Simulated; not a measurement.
Consider a crystal of Mg3ZnO4 in space group P4/mmm (No. 123), with Mg on 2h and 1b; Zn on 1a; O on 2g, 1c and 1d. A trial structure of Mg3ZnO4 was built thus: species swapped into a database cell of SnTe4Pb3, with Zn on the Sn sites, O on the Te sites and Mg on the Pb sites.

All numbers below come from DFT PBE, scalar-relativistic, plane waves, PAW. Cutoff 420 eV, Γ-centred mesh, Gaussian smearing, no spin polarisation.

The zero of energy is the elements' standard structures at the same level (O₂ as a molecule); no fitted shifts are applied.

Q: Give the relaxed lattice parameters and positions.

A:

Space group P4/mmm (No. 123). a = 3.025 Å, b = 3.025 Å, c = 8.541 Å, α = 90.00°, β = 90.00°, γ = 90.00°
```csv
atom,site,symmetry,x,y,z
Mg,2h,4mm,0.5000,0.5000,0.7506
Mg,1b,4/mmm,0.0000,0.0000,0.5000
Zn,1a,4/mmm,0.0000,0.0000,0.0000
O,2g,4mm,0.0000,0.0000,0.2527
O,1c,4/mmm,0.5000,0.5000,0.0000
O,1d,4/mmm,0.5000,0.5000,0.5000
```

Mg on a site of symmetry 4mm is surrounded by 6 O at 2.13–2.14 Å; around Mg on a site of symmetry 4/mmm lie 6 O at 2.11–2.14 Å; Zn has 6 O at 2.14–2.16 Å; O on a site of symmetry 4mm has 5 Mg at 2.11–2.14 Å and 1 Zn at 2.16 Å; 2 more sites not described. Another local minimum with the same sites may exist.

Q: And its energy and gap?

A: The formation energy is −2.334 eV/atom and the gap on the 10×10×4 mesh of the 8-atom cell is 2.48 eV. A negative formation energy is needed for stability but isn't enough: competing phases decide.

The last run used Gaussian smearing of 0.02 eV. Kohn–Sham gaps at this level usually fall short of measured ones. A structure relaxed within its symmetry needn't be a true minimum.

Of two of the runs behind this (PBE cell relaxation; inputs of 8 atoms), the shorter took 27 s of wall time and the longer 60 s, on one thread of Intel Xeon at 2.7 GHz. Launch command: `dft run input.yaml --threads 1 --pin off --max-ram 2560MiB --backend cpu --events-out ev --progress --plain --runs-dir out`. The hosts were shared, so the times are rough. The program was a development build.
